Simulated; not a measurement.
## A plane-wave run on K₂NaLuF₆

Input file of the program:

```yaml
crystal:
  lattice:
    - [0.0, 4.248374, 4.248374]
    - [4.248374, 0.0, 4.248374]
    - [4.248374, 4.248374, 0.0]
  atoms:
    - { symbol: Na, position: [0.5, 0.5, 0.5] }
    - { symbol: Lu, position: [0.0, 0.0, 0.0] }
    - { symbol: K, position: [0.25, 0.25, 0.25] }
    - { symbol: K, position: [0.75, 0.75, 0.75] }
    - { symbol: F, position: [0.766, 0.234, 0.234] }
    - { symbol: F, position: [0.234, 0.766, 0.234] }
    - { symbol: F, position: [0.234, 0.766, 0.766] }
    - { symbol: F, position: [0.766, 0.234, 0.766] }
    - { symbol: F, position: [0.234, 0.234, 0.766] }
    - { symbol: F, position: [0.766, 0.766, 0.234] }
  symmetry: { tolerance: 0.0003 }
kpoints:
  mp_grid: { grid: [5, 5, 5], shift: [0, 0, 0] }
  band_path:
    path:
      - [0.0, 0.0, 0.0]
      - [0.5, 0.0, 0.5]
      - [0.625, 0.25, 0.625]
      - [0.375, 0.375, 0.75]
      - [0.0, 0.0, 0.0]
      - [0.5, 0.5, 0.5]
      - [0.5, 0.25, 0.75]
      - [0.5, 0.0, 0.5]
    npoints: 8
magnetization:
  spin_polarized: false
scf:
  occupations: { method: gaussian, width: 0.0589 }
  lower_state_search: "off"
  max_iter: 200
hamiltonian:
  pseudopotentials: { kind: paw }
  xc: r2scan
basis:
  ecutwfc: 500
  fft_grid_basis: typed
output:
  forces: true
  stress: true
  eigenvalues: true
  bader: true
  populations: true
  elf: true
  write_potential: true
  volumetric_format: npy
  dos:
    e_range: [-12, 8]
    de: 0.05
    projected: { site_lists: { F: [F], K: [K], Lu: [Lu], Na: [Na] } }
checkpoint:
  read: saved_state
```

The run starts from an earlier solution of this cell. 

Output (shortened):

```
SCF iter   1: F=-24193.0151 eV  Δρ=8.78e-4  dr2=6.62e-4  dr2_τ=6.47e-4
SCF iter   2: F=-24193.0154 eV  Δρ=4.54e-4  dr2=2.00e-4  dr2_τ=9.21e-5
SCF iter   3: F=-24193.0154 eV  Δρ=1.87e-4  dr2=4.69e-5  dr2_τ=5.67e-6
SCF iter   4: F=-24193.0156 eV  Δρ=4.32e-5  dr2=6.23e-6  dr2_τ=3.87e-7
SCF iter   5: F=-24193.0156 eV  Δρ=6.24e-5  dr2=3.75e-6  dr2_τ=4.23e-7
SCF iter   6: F=-24193.0156 eV  Δρ=1.68e-5  dr2=2.51e-7  dr2_τ=7.45e-8
SCF iter   7: F=-24193.0156 eV  Δρ=3.52e-6  dr2=1.25e-8  dr2_τ=2.76e-9
Free energy (F): -24193.0156 eV
Harris-Foulkes:  -24193.0156 eV  (|F-HF|=7.83e-9)
Internal energy: -24193.0156 eV  (E = F + TS)
E sigma→0 (E₀):  -24193.0156 eV
Fermi energy:    7.1467 eV
--- Forces (eV/Å), atoms counted from 1 ---
  atom   1  Na     0.0000     0.0000     0.0000
  atom   2  Lu     0.0000     0.0000     0.0000
  atom   3  K      0.0000     0.0000     0.0000
  atom   4  K      0.0000     0.0000     0.0000
  atom   5  F      2.8029     0.0000     0.0000
  atom   6  F      0.0000     2.8029     0.0000
  atom   7  F     -2.8029     0.0000     0.0000
  atom   8  F      0.0000    -2.8029     0.0000
  atom   9  F      0.0000     0.0000     2.8029
  atom  10  F      0.0000     0.0000    -2.8029
--- Stress (GPa, compression-positive) ---
       10.3604       0.0000       0.0000
        0.0000      10.3604       0.0000
        0.0000       0.0000      10.3604
  P = ⅓ Tr σ = 10.3604 GPa (103.604 kbar)
--- Löwdin populations: 10 sites ---
  site symbol       q [e]
     0     Na      8.2016
     1     Lu     23.9146
     2      K      8.1128
     3      K      8.1128
     4      F      7.5708
     5      F      7.5708
     6      F      7.5708
     7      F      7.5708
     8      F      7.5708
     9      F      7.5708
  spilling = 0.0025 (of n_electrons = 94.0000)
--- Bader charges: 10 sites ---
  site symbol  charge [e]  shift [e]
     0     Na      0.8998     0.0006
     1     Lu      2.2703     0.0056
     2      K      0.9067     0.0000
     3      K      0.9067     0.0000
     4      F     -0.8306     0.0008
     5      F     -0.8306     0.0008
     6      F     -0.8306     0.0008
     7      F     -0.8306     0.0008
     8      F     -0.8306     0.0008
     9      F     -0.8306     0.0008
```

Origin: a known structure type with other elements, at an estimated volume, so it need not be a known compound. Caveats: atoms or cell far from equilibrium.

Time and hardware: the run behind this (10 atoms in its input) took 79 s of wall time on one thread (processor not recorded). The program was a development build.
